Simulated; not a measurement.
## Si started midway between two neighbours in rocksalt CaO, 65 atoms, charge 0

All numbers come from an electronic-structure code (PAW, plane waves, no spin–orbit coupling) at the single k point (¼, ¼, ¼) without its symmetry partners. The atoms were relaxed with PBEsol in a fixed cell; other functionals are single points on those atoms unless said otherwise. The valence top and gap of the host come from its small cell on a dense mesh, with the band extrema sought between the mesh points, lined up by the mean potential, PBEsol gap 3.54 eV, HSE06 gap 5.31 eV.

Relaxed structure:

```yaml
crystal:
  lattice:
    - [9.53520, 0.00000, 0.00000]
    - [0.00000, 9.53520, 0.00000]
    - [0.00000, 0.00000, 9.53520]
  atoms:
    - { symbol: O, position: [0.24874, 0.00001, 0.00383] }
    - { symbol: O, position: [0.25418, 0.99997, 0.50181] }
    - { symbol: O, position: [0.24602, 0.50005, 0.01416] }
    - { symbol: O, position: [0.23819, 0.49994, 0.48614] }
    - { symbol: O, position: [0.74903, 0.99995, 0.99669] }
    - { symbol: O, position: [0.75631, 0.99976, 0.49634] }
    - { symbol: O, position: [0.74950, 0.49999, 0.99704] }
    - { symbol: O, position: [0.76654, 0.49980, 0.49387] }
    - { symbol: O, position: [0.99721, 0.25151, 0.00112] }
    - { symbol: O, position: [0.00455, 0.24885, 0.50018] }
    - { symbol: O, position: [0.99704, 0.74853, 0.00112] }
    - { symbol: O, position: [0.00428, 0.75102, 0.50012] }
    - { symbol: O, position: [0.49802, 0.24887, 0.99381] }
    - { symbol: O, position: [0.51629, 0.24323, 0.48215] }
    - { symbol: O, position: [0.49791, 0.75102, 0.99366] }
    - { symbol: O, position: [0.51573, 0.75610, 0.48199] }
    - { symbol: O, position: [0.00144, 0.00005, 0.24903] }
    - { symbol: O, position: [0.99431, 0.00021, 0.74944] }
    - { symbol: O, position: [0.00100, 0.50003, 0.24872] }
    - { symbol: O, position: [0.98411, 0.50010, 0.75219] }
    - { symbol: O, position: [0.50172, 0.99996, 0.24179] }
    - { symbol: O, position: [0.49630, 0.99996, 0.74386] }
    - { symbol: O, position: [0.50423, 0.49988, 0.23159] }
    - { symbol: O, position: [0.51130, 0.49959, 0.76014] }
    - { symbol: O, position: [0.25257, 0.24893, 0.25205] }
    - { symbol: O, position: [0.23512, 0.24410, 0.76345] }
    - { symbol: O, position: [0.25240, 0.75099, 0.25200] }
    - { symbol: O, position: [0.23440, 0.75645, 0.76348] }
    - { symbol: O, position: [0.75348, 0.25149, 0.24463] }
    - { symbol: O, position: [0.74627, 0.24895, 0.74564] }
    - { symbol: O, position: [0.75339, 0.74844, 0.24458] }
    - { symbol: O, position: [0.74590, 0.75097, 0.74562] }
    - { symbol: Ca, position: [0.99859, 0.00004, 0.99950] }
    - { symbol: Ca, position: [0.00514, 0.00000, 0.49940] }
    - { symbol: Ca, position: [0.98897, 0.49995, 0.00903] }
    - { symbol: Ca, position: [0.00071, 0.50016, 0.49880] }
    - { symbol: Ca, position: [0.49871, 0.99996, 0.99288] }
    - { symbol: Ca, position: [0.50379, 0.99979, 0.49441] }
    - { symbol: Ca, position: [0.49933, 0.49983, 0.99753] }
    - { symbol: Ca, position: [0.54985, 0.49928, 0.44825] }
    - { symbol: Ca, position: [0.24858, 0.24418, 0.00429] }
    - { symbol: Ca, position: [0.25702, 0.25123, 0.50446] }
    - { symbol: Ca, position: [0.24838, 0.75602, 0.00420] }
    - { symbol: Ca, position: [0.25658, 0.74903, 0.50441] }
    - { symbol: Ca, position: [0.74699, 0.24819, 0.99455] }
    - { symbol: Ca, position: [0.75691, 0.24397, 0.49617] }
    - { symbol: Ca, position: [0.74699, 0.75179, 0.99463] }
    - { symbol: Ca, position: [0.75648, 0.75574, 0.49610] }
    - { symbol: Ca, position: [0.25176, 0.00005, 0.25279] }
    - { symbol: Ca, position: [0.24686, 0.00008, 0.75124] }
    - { symbol: Ca, position: [0.25103, 0.50019, 0.24831] }
    - { symbol: Ca, position: [0.20118, 0.50020, 0.79724] }
    - { symbol: Ca, position: [0.75187, 0.99991, 0.24624] }
    - { symbol: Ca, position: [0.74536, 0.99995, 0.74632] }
    - { symbol: Ca, position: [0.76157, 0.49996, 0.23659] }
    - { symbol: Ca, position: [0.74955, 0.49989, 0.74707] }
    - { symbol: Ca, position: [0.00356, 0.24826, 0.25119] }
    - { symbol: Ca, position: [0.99401, 0.24418, 0.74962] }
    - { symbol: Ca, position: [0.00343, 0.75175, 0.25113] }
    - { symbol: Ca, position: [0.99376, 0.75587, 0.74962] }
    - { symbol: Ca, position: [0.50209, 0.24387, 0.24144] }
    - { symbol: Ca, position: [0.49379, 0.25115, 0.74102] }
    - { symbol: Ca, position: [0.50192, 0.75571, 0.24142] }
    - { symbol: Ca, position: [0.49359, 0.74870, 0.74130] }
    - { symbol: Si, position: [0.37521, 0.50023, 0.62232] }
```

Chemical potentials μ are those of reference phases of the elements at zero temperature by the same functional (the usual solids, diamond for C, grey Sn, and the molecules H2, N2, O2, F2, Cl2, Br2 and S8).

| functional | E(defect) − E(host) − Σ nμ + q·E_VBM (eV) | monopole (eV) | alignment (eV) | formation energy at E_F = VBM (eV) | moment (μB) | wall time, shared host |
| --- | --- | --- | --- | --- | --- | --- |
| PBEsol | 8.50 | 0.00 | 0.00 | 8.50 | 0 (no spin) | 2.5 min on 7 threads of Neoverse-V2 (relaxation) |

Question: Estimate the formation energy and moment that HSE06 gives on these atoms.

Answer: 9.77 eV at E_F = VBM, moment 0 (no spin).

HSE06 one-electron levels near the gap (the ten most localised at most), from the host's valence top:

| level (eV) | spin | filling | atoms sharing it | element of the atom with most weight |
| --- | --- | --- | --- | --- |
| -0.27 | both | 2.00 | 28.1 | spread |
| -0.26 | both | 2.00 | 27.3 | spread |
| -0.18 | both | 2.00 | 20.6 | spread |
| -0.13 | both | 2.00 | 32.9 | spread |
| -0.04 | both | 2.00 | 27.0 | spread |
| 1.83 | both | 2.00 | 5.7 | Si |
| 3.62 | both | 2.00 | 5.4 | Si |
| 4.66 | both | 0.00 | 4.3 | Si |

The runs had no spin polarisation though PBEsol leaves holes or close levels at the Fermi level; a state of higher spin may be lower.

All elements are taken at their own reference at once; growth conditions shift these energies, within the limits that competing phases set.

One k point and a cell of this size can leave errors of several tenths of an eV in such numbers.
